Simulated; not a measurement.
Method: DFT PBE, scalar-relativistic, plane waves, PAW. Each cell gets a short relaxation within its symmetry: 420 eV, a coarse mesh through Γ, smearing of 0.2 eV, at most 16 steps to 0.08 eV/Å and 0.8 GPa. No spin polarisation. Energies are free energies per atom, good to about 0.1 eV/atom between metallic cells, end volumes are rough, and groups of ends are read at 0.1 Å.

Two trial cells of Sc3BP4, not yet relaxed:

Cell 1.

```xyz
8
Lattice="-3.2445 3.2445 3.2445 3.2445 -3.2445 3.2445 3.2445 3.2445 -3.2445" Properties=species:S:1:pos:R:3 pbc="T T T"
Sc    3.2445    0.0000    0.0000
Sc    0.0000    3.2445    0.0000
Sc    0.0000    0.0000    3.2445
B     0.0000    0.0000    0.0000
P     2.2668    2.2668    2.2668
P     0.9777    0.9777   -0.9777
P     0.9777   -0.9777    0.9777
P    -0.9777    0.9777    0.9777
```

Cell 2.

```xyz
8
Lattice="-3.2400 3.2400 3.2400 3.2400 -3.2400 3.2400 3.2400 3.2400 -3.2400" Properties=species:S:1:pos:R:3 pbc="T T T"
Sc    0.0000    0.0000    3.2400
Sc    0.0000    3.2400    0.0000
Sc    3.2400    0.0000    0.0000
B     0.0000    0.0000    0.0000
P     2.0866   -2.0866    2.0866
P    -2.0866    2.0866    2.0866
P     2.0866    2.0866   -2.0866
P     1.1534    1.1534    1.1534
```

Question: Which is lower as given, and which after relaxing?

Answer: As given, cell 2 is lower by 0.56 eV/atom. Relaxed, both fall into the same structure. Cell 1 goes from I-43m at 17.1 Å³/atom to I-43m at 16.5 Å³/atom and gains 0.58 eV/atom. Cell 2 goes from I-43m at 17.0 Å³/atom to I-43m at 16.5 Å³/atom and gains 0.02 eV/atom. The closest pair in cell 1 goes from B–P at 1.69 Å to B–P at 2.05 Å. The closest pair in cell 2 goes from B–P at 2.00 Å to B–P at 2.05 Å. At the end, in cell 1: around Sc lie 4 P at 2.63 Å, 4 P at 3.10 Å, 2 B at 3.21 Å and 4 Sc at 3.21 Å; around B lie 4 P at 2.05 Å and 6 Sc at 3.21 Å; P has 1 B at 2.05 Å, 3 Sc at 2.63 Å and 3 Sc at 3.10 Å.

Timing: of two of the runs behind this (PBE cell relaxation; inputs of 8 atoms), the shorter took 11 s of wall time and the longer 19 s, on one thread of AMD EPYC 7B13 (Zen 3). Launch command: `dft run input.yaml --threads 1 --pin off --max-ram 2560MiB --backend cpu --events-out ev --progress --plain --runs-dir out`. The hosts were shared, and the program was a development build.
